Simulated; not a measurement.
A S vacancy in rocksalt CaS, 63 atoms, charge +2

All numbers come from an electronic-structure code (PAW, plane waves, no spin–orbit coupling) at the single k point (¼, ¼, ¼) without its symmetry partners. The atoms were relaxed with PBEsol in a fixed cell; other functionals are single points on those atoms unless said otherwise. The valence top and gap of the host come from its small cell on a dense mesh, with the band extrema sought between the mesh points, lined up by the mean potential, PBEsol gap 2.16 eV, HSE06 gap 3.33 eV. The charge correction uses an assumed dielectric constant of 9.3.

Cell: a = 11.266 Å, b = 11.266 Å, c = 11.266 Å, α = 90.00°, β = 90.00°, γ = 90.00°.

Nearest atoms after relaxation, from the placed atom (for vacancies from the middle of the vacant sites): Ca at 3.00 Å, Ca at 3.00 Å, Ca at 3.00 Å, Ca at 3.01 Å, Ca at 3.01 Å, Ca at 3.01 Å.

Chemical potentials μ are those of reference phases of the elements at zero temperature by the same functional (the usual solids, diamond for C, grey Sn, and the molecules H2, N2, O2, F2, Cl2, Br2 and S8).

| functional | E(defect) − E(host) − Σ nμ + q·E_VBM (eV) | monopole (eV) | alignment (eV) | formation energy at E_F = VBM (eV) | moment (μB) | wall time, shared host |
| --- | --- | --- | --- | --- | --- | --- |
| PBEsol | 1.56 | 0.78 | -0.39 | 1.95 | 0 (no spin) | 57 s on 8 threads of EPYC 7R43 (relaxation) |

Question: Estimate the formation energy and moment that HSE06 gives on these atoms.

Answer: 0.91 eV at E_F = VBM (0.50 eV before the monopole term 0.78 eV and the alignment -0.37 eV), moment 0 (no spin).

Question: How does the monopole term follow by hand for this cubic cell?

Answer: q²·α·e²/(4πε₀)/(2εL) with the Madelung constant α = 2.837 and e²/4πε₀ = 14.40 eV·Å: 4 × 2.837 × 14.40 / (2 × 9.3 × 11.266) = 0.78 eV.

HSE06 one-electron levels near the gap (the ten most localised at most), from the host's valence top, not corrected for the charge's images:

```csv
level (eV),spin,filling,atoms sharing it,element of the atom with most weight
-0.16,both,2.00,33.4,spread
-0.16,both,2.00,33.4,spread
2.75,both,0.00,10.0,Ca
```

All elements are taken at their own reference at once; growth conditions shift these energies, within the limits that competing phases set.

One k point and a cell of this size can leave errors of several tenths of an eV in such numbers.
